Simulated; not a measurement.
AlP: relaxation of cell and atoms

The calculation used DFT, PBE, PAW with the program's default frozen-core files, scalar-relativistic.

Command: `dft run input.yaml --threads 1 --pin off --max-ram 3072MiB --backend cpu --events-out ev --progress --plain --runs-dir out` The run took about 14 s on 1 thread of a shared machine.

```yaml
crystal:
  lattice:
    - [3.8207928566, 0.0, 0.0]
    - [-1.9103964283, 3.3089036764, 0.0]
    - [0.0, 0.0, 6.2278923563]
  atoms:
    - { symbol: Al, position: [0.3333333333, 0.6666666667, 0.0] }
    - { symbol: Al, position: [0.6666666667, 0.3333333333, 0.5] }
    - { symbol: P, position: [0.3333333333, 0.6666666667, 0.376] }
    - { symbol: P, position: [0.6666666667, 0.3333333333, 0.876] }
kpoints:
  mp_grid: { grid: [10, 10, 6] }
scf:
  occupations: { method: fermi_dirac, width: 0.03 }
hamiltonian:
  xc: pbe
  pseudopotentials: { kind: paw }
output:
  forces: true
  stress: true
relax:
  f_tol: 0.005
  max_steps: 80
  cell: {}
```

The cell is built from the wurtzite type as a first guess.

The cutoff is 420 eV; energies and pressures of the walk include the program's estimate of the Pulay term.

Each frame lists the cell vectors (Å), then Cartesian positions (Å) and forces (eV/Å). Free energies count from the first step, -2588.7925 eV.

The walk took 6 evaluations in all; steps that aren't listed are left out.

Step 1: E = 0.0 meV, P = 5.53 GPa

```
cell 3.8208 0.0000 0.0000 -1.9104 3.3089 0.0000 0.0000 0.0000 6.2279
Al    0.0000    2.2059    0.0000     0.000   0.000   0.003
Al    1.9104    1.1030    3.1139     0.000   0.000   0.003
P     0.0000    2.2059    2.3417     0.000   0.000  -0.003
P     1.9104    1.1030    5.4556     0.000   0.000  -0.003
```

Step 2:

```
cell 3.8650 0.0000 0.0000 -1.9325 3.3472 0.0000 0.0000 0.0000 6.3562
Al    0.0000    2.2314    0.0055
Al    1.9325    1.1157    3.1837
P     0.0000    2.2314    2.3844
P     1.9325    1.1157    5.5625
```

Step 3: E = -78.6 meV, P = 0.09 GPa

```
cell 3.8873 0.0000 0.0000 -1.9436 3.3665 0.0000 0.0000 0.0000 6.3741
Al    0.0000    2.2443    0.0032     0.000   0.000  -0.003
Al    1.9436    1.1222    3.1903     0.000   0.000  -0.003
P     0.0000    2.2443    2.3935     0.000   0.000   0.003
P     1.9436    1.1222    5.5805     0.000   0.000   0.003
```

(1) Give the energy and forces of step 2.

(2) How does the relaxation end?

Results:

(1) E = -73.5 meV, P = 1.33 GPa
```
Al    0.0000    2.2314    0.0055     0.000   0.000  -0.018
Al    1.9325    1.1157    3.1837     0.000   0.000  -0.018
P     0.0000    2.2314    2.3844     0.000   0.000   0.018
P     1.9325    1.1157    5.5625     0.000   0.000   0.018
```

(2) It converges, with a = 3.887 Å, b = 3.887 Å, c = 6.381 Å, α = 90.00°, β = 90.00°, γ = 120.00° (conventional cell, space group P6_3mc). The last solve (on a basis chosen afresh for the final cell, so its energy is not quite comparable) gives E = -80.0 meV, P = 0.03 GPa:
```
cell 3.8872 0.0000 0.0000 -1.9436 3.3664 0.0000 0.0000 0.0000 6.3811
Al    0.0000    2.2443    0.0036     0.000   0.000   0.000
Al    1.9436    1.1221    3.1941     0.000   0.000   0.000
P     0.0000    2.2443    2.3957     0.000   0.000   0.000
P     1.9436    1.1221    5.5863     0.000   0.000   0.000
```
